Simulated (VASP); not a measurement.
Wanted: the native input for a VASP 6.6.1 run.

| Item | Value |
| --- | --- |
| Task | single point |
| Functional | PBEsol |
| Potentials or basis | VASP PAW PBE potentials, release 64 (Al, P) |
| Cutoff | 520 eV |
| k mesh | 3 × 5 × 5 |
| Occupations | gaussian, width 0.001 eV |
| Spin | no spin polarisation |
| Dipole correction | no |
| Further INCAR settings | ALGO = Fast; EDIFF = 1e-06; NBANDS = 16 |

The structure of AlP (a cell with a defect) lies in POSCAR:

```
AlP
1.0
   -2.6683450000      5.5439030000      2.5475600000
    2.5987490000     -0.0484280000      2.5748210000
    2.6174530000      2.7800710000     -0.0671310000
Al P
2 2
Direct
    1.0046645354      0.0032803470      0.9806868705
    0.6205672033      0.9169801013      0.2746243287
    0.5183748541      0.5308056165      0.0408230386
    0.1543768333      0.3496207881      0.2355721298
```

The cell was built by a generator and needn't be a form met in nature.

These files were run (other wordings do the same):

INCAR

```
SYSTEM = AlP
PREC = Accurate
ENCUT = 520
EDIFF = 1E-6
ISMEAR = 0
SIGMA = 0.001
LREAL = .False.
LASPH = .True.
NELM = 80
ALGO = Fast
ISIF = 2
LWAVE = .False.
LCHARG = .False.
GGA = PS
NBANDS = 16
```

KPOINTS

```
Automatic mesh
0
Gamma
  3 5 5
  0 0 0
```

Potentials or basis: VASP PAW PBE potentials, release 64 (Al, P).

Command:

```sh
$ cat potpaw_PBE.64/Al/POTCAR potpaw_PBE.64/P/POTCAR > POTCAR
$ mpirun -np 1 vasp_std > vasp.out
```

It gave:

```yaml
Pressure: 9.7 GPa
Largest_force: 2.597 eV/Å
Band_gap_on_the_k_mesh: none (metal or under the smearing width)
```

Caveat: the k mesh is coarse (spacing up to 0.40 Å⁻¹), so the values aren't converged; the PAW data sets were made with another functional, which shifts forces and pressure a little.

Wall time 50 s on 1 thread of Intel(R) Xeon(R) Platinum 8259CL CPU @ 2.50GHz (Skylake/Cascade Lake), with other jobs on the host, peak memory 0.2 GiB.
